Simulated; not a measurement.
input.yaml

```yaml
crystal:
  lattice:
    - [2.5517868831, 0.0, 0.0]
    - [-1.2758934415, 2.2099122658, 0.0]
    - [0.0, 0.0, 8.3341359602]
  atoms:
    - { symbol: Mn, position: [0.0, 0.0, 0.0], spin: 3.0 }
    - { symbol: Mn, position: [0.0, 0.0, 0.5], spin: 3.0 }
    - { symbol: Mn, position: [0.3333333333, 0.6666666667, 0.25], spin: 3.0 }
    - { symbol: Mn, position: [0.6666666667, 0.3333333333, 0.75], spin: 3.0 }
hamiltonian:
  xc: rpbe
  pseudopotentials:
    kind: paw
    paw:
      Mn: "pseudopotentials/Mn.paw"
basis:
  ecutwfc: 420
  fft_grid_basis: typed
kpoints:
  mp_grid: { grid: [14, 14, 4], shift: [0, 0, 0] }
magnetization:
  spin_polarized: true
scf:
  occupations: { method: fermi_dirac, width: 0.05 }
relax:
  max_steps: 60
  f_tol: 0.01
  cell: {}
output:
  write_density: true
  write_potential: true
  elf: true
  volumetric_format: npy
```

and its output:

```
Engine: dft, aarch64-unknown-linux-gnu
Pseudopotentials: kind: paw
Pseudopotential: Mn, paw, valence charge 15, recommended cutoff 420 eV (normal) 
Functional definition: RPBE
  parameter kappa = 0.804
  parameter beta = 0.06672455060314922
  exchange = rpbe_x(kappa = kappa, mu = beta*pi^2/3)
  correlation = pbe_c(beta = beta)
Crystal: 4 atoms, lattice volume = 46.998 Å³
Basis set: ecut = 420 eV, 945 PW (Γ), exchange–correlation on 36×36×120 points (8 copies of the dense FFT grid, shifted against one another)
Bands: 44, of which v1, the nominal top of the filled ones, is band 30 counted from 1 (29 counted from 0)
Symmetry: 24 space group operations
Space group: P63/mmc (ITA 194), of the structure as read, at distance tolerance 3.6e-5 Å
Magnetic group: BNS 194.263 (UNI 1493), of the structure as read, at distance tolerance 3.6e-5 Å
k-points: 72 of 784
Non-local potential: Mn, projectors of the file, l = 0: 3, l = 1: 2, l = 2: 3, l = 3: 1
PAW form: soft (Blöchl's): semilocal exchange-correlation on the pseudo side does not see the compensation charge
PAW frozen core: Mn, regenerated for the run's functional, and the local potential with it (the file was generated under x = pbe(κ = 0.804, μ = 0.2195149727645171), c = pbe(β = 0.06672455060314922))
PAW one-centre angular grid: Mn, 590 points (default); XC on 64 Gauss nodes
Initial density: superposition of atomic densities (chi_scale 0.1, normalization cell)
Starting moments: Σ|m| = 12 μB on 4 of 4 sites
Initial wavefunctions: pseudopotential atomic-orbital guess
Functional: x = rpbe, c = pbe(β = 0.06672455060314922)
SCF iter   1: F=—  HF=-15611.554361 eV  |F-HF|=—  |Δ(HF+E_count)|=         —  Δρ=1.13e-1 (↑1.13e-1 ↓3.82e-2)  dr2=5.33e0  dr2_m=1.46e0  M=9.126 μB ∫|m|=9.174 μB  β_m=0.30  ethr=3.10e-3  ⟨swp⟩=5.3  Hψ=20125  notcnv=0  defer=23
Mixer restart at iter 1: flushing history
SCF iter   2: F=—  HF=-15609.814038 eV  |F-HF|=—  |Δ(HF+E_count)|=    1.74e0  Δρ=5.15e-2 (↑5.15e-2 ↓2.67e-2)  dr2=8.00e-1  dr2_m=5.16e-1  M=9.229 μB ∫|m|=9.287 μB  β_m=0.41  ethr=3.10e-3  ⟨swp⟩=2.8  Hψ=11318  notcnv=0  defer=442
SCF iter   3: F=—  HF=-15611.095972 eV  |F-HF|=—  |Δ(HF+E_count)|=    1.28e0  Δρ=2.60e-2 (↑2.18e-2 ↓2.60e-2)  dr2=2.00e-2  dr2_m=2.33e-1  M=8.805 μB ∫|m|=8.891 μB  β_m=0.71  ethr=1.33e-3  ⟨swp⟩=2.2  Hψ=8696  notcnv=0  defer=442
SCF iter   4: F=—  HF=-15617.475560 eV  |F-HF|=—  |Δ(HF+E_count)|=         —  Δρ=2.46e-1 (↑2.46e-1 ↓2.07e-1)  dr2=5.78e-1  dr2_m=2.20e1  M=0.976 μB ∫|m|=1.978 μB  β_m=1.00  ethr=3.34e-5  ⟨swp⟩=3.0  Hψ=13467  notcnv=0  defer=456
Mixer restart at iter 4: flushing history
...
Harris-Foulkes:  -15613.558387 eV  (|F-HF|=0.00e0)
Internal energy: -15613.520187 eV  (E = F + TS)
E sigma→0 (E₀):  -15613.539287 eV
Entropy (-TS):   -0.038200 eV (-9.550 meV/atom)
Fermi energy:    19.664986 eV
--- Per-component energies (eV) ---
  E_band       = -665.786120
  E_kinetic    = 1229.857006
  E_local      = -6383.405215  (includes V_loc(G=0)·N_el)
  E_nonlocal   = 944.423542
  E_hartree    = 2653.265548
  E_xc         = -462.059582
  E_vxc        = -591.335726  (∫ρ·V_xc dr)
  E_paw        = -5205.273412  (= ΣΔE_a)
  E_vpaw       = -1171.856680  (= ΣTr[D̂ρ^β])
  E_aug_tail   = -0.000034  (compensation charges beyond the density's cutoff)
  E_ewald      = -8390.129291
  E_core_change = -0.198751  (= ΣΔE_core)
  E_smearing   = -0.038200  (= −TS)
  E_closure    = -0.000000  (closes the sum)
  Σ components = -15613.558387   (vs F -15613.558387, Δ=0.00e0)
--- Forces (eV/Å), atoms counted from 1 ---
  atom   1  Mn     0.00000000     0.00000000     0.00000000
  atom   2  Mn    -0.00000000     0.00000000     0.00000000
  atom   3  Mn     0.00000000    -0.00000000     0.00000000
  atom   4  Mn    -0.00000000     0.00000000    -0.00000000
  max |Σ_I F_I| component: 1.16e-18 eV/Å
--- Stress (GPa, compression-positive) ---
        0.025959       0.000000       0.000000
        0.000000       0.025959      -0.000000
        0.000000      -0.000000       0.011216
  P = ⅓ Tr σ = 0.0210 GPa (0.210 kbar)
--- Band table (eV; the first three rows and the last of 144) ---
  k-point 0 ↑: bands = ["-60.0872", "-60.0823", "-59.1645", "-59.1589", "-28.9084", "-28.8058", "-28.4406", "-28.4406", "-28.4382", "-28.4382", "-27.7851", "-27.6728", "-27.5819", "-27.5819", "-27.5791", "-27.5791", "11.4476", "13.6101", "13.8049", "15.2726", "17.8264", "18.3423", "18.3446", "18.3446", "18.4422", "18.4422", "18.6858", "18.8677", "18.8677", "19.2525", "19.2525", "19.5574", "19.5574", "20.1347", "20.4014", "20.4014", "20.9092", "20.9092", "21.5238", "21.5238", "28.4495", "35.6647", "35.6978", "39.8498"]
  k-point 1 ↑: bands = ["-60.0865", "-60.0830", "-59.1637", "-59.1597", "-28.8945", "-28.8222", "-28.4403", "-28.4403", "-28.4385", "-28.4385", "-27.7673", "-27.6880", "-27.5814", "-27.5814", "-27.5795", "-27.5795", "11.6099", "12.8140", "14.5421", "15.2358", "17.9865", "18.3723", "18.3723", "18.4484", "18.4484", "18.4666", "18.6094", "18.8645", "18.8645", "19.0952", "19.0952", "19.7113", "19.7478", "19.7478", "20.2754", "20.2754", "21.0403", "21.0403", "21.4543", "21.4543", "29.1628", "33.2017", "38.0986", "39.9633"]
  k-point 2 ↑: bands = ["-60.0847", "-60.0847", "-59.1617", "-59.1617", "-28.8596", "-28.8596", "-28.4394", "-28.4394", "-28.4394", "-28.4394", "-27.7264", "-27.7264", "-27.5805", "-27.5805", "-27.5805", "-27.5805", "12.0821", "12.0821", "15.0504", "15.0504", "18.3690", "18.3690", "18.4277", "18.4277", "18.4277", "18.4277", "18.9178", "18.9178", "18.9232", "18.9232", "18.9232", "18.9232", "20.0279", "20.0279", "20.0279", "20.0279", "21.2700", "21.2700", "21.2700", "21.2700", "30.9235", "30.9235", "39.9653", "39.9653"]
  k-point 71 ↓: bands = ["-59.9531", "-59.9531", "-58.9823", "-58.9823", "-28.7899", "-28.7899", "-28.7469", "-28.7469", "-28.7062", "-28.7062", "-27.8974", "-27.8974", "-27.8171", "-27.8171", "-27.5858", "-27.5858", "16.4088", "16.4088", "16.6987", "16.6987", "16.9631", "16.9631", "17.0986", "17.0986", "17.8701", "17.8701", "18.4759", "18.4759", "19.6719", "19.6719", "20.3394", "20.3394", "21.2126", "21.2126", "21.3255", "21.3255", "25.8262", "25.8262", "26.7501", "26.7501", "28.3756", "28.3756", "30.2209", "30.2209"]
--- Relaxed structure (5 steps of the walk, 5 accepted, 1 SCFs on fresh bases) ---
  F+E_penalty+E_count = -15613.55838713 eV   max|allowed force component| = 1.619e-17 eV/Å   (the final SCF, on the basis selected at the relaxed cell)
  cell:  # Å, volume = 44.3949 Å³
    - [2.5082139521245432, -2.8374622303889307e-11, -5.583528513785169e-33]
    - [-1.2541069760376984, 2.172177000680607, 2.2806975254225928e-33]
    - [-1.8087545555938575e-32, -1.927361411698373e-33, 8.148424272241138]
  atoms:
    - { symbol: Mn, position: [-1.0417753226229934e-33, -6.69508732146077e-36, -3.324918179366859e-36] }
    - { symbol: Mn, position: [-1.7348671009997428e-33, -3.1205915440617804e-35, 0.5000000000000001] }
    - { symbol: Mn, position: [0.3333333333333333, 0.6666666666666667, 0.25000000000000006] }
    - { symbol: Mn, position: [0.6666666666666667, 0.3333333333333333, 0.7500000000000001] }
```

Launched by

```sh
dft run input.yaml --threads 2 --pin off --max-ram 5120MiB --backend cpu --events-out ev --progress --plain --runs-dir out
```

On 2 threads of Arm Neoverse V1 (shared host) this took about 77 s of wall time and 150 s of CPU time.
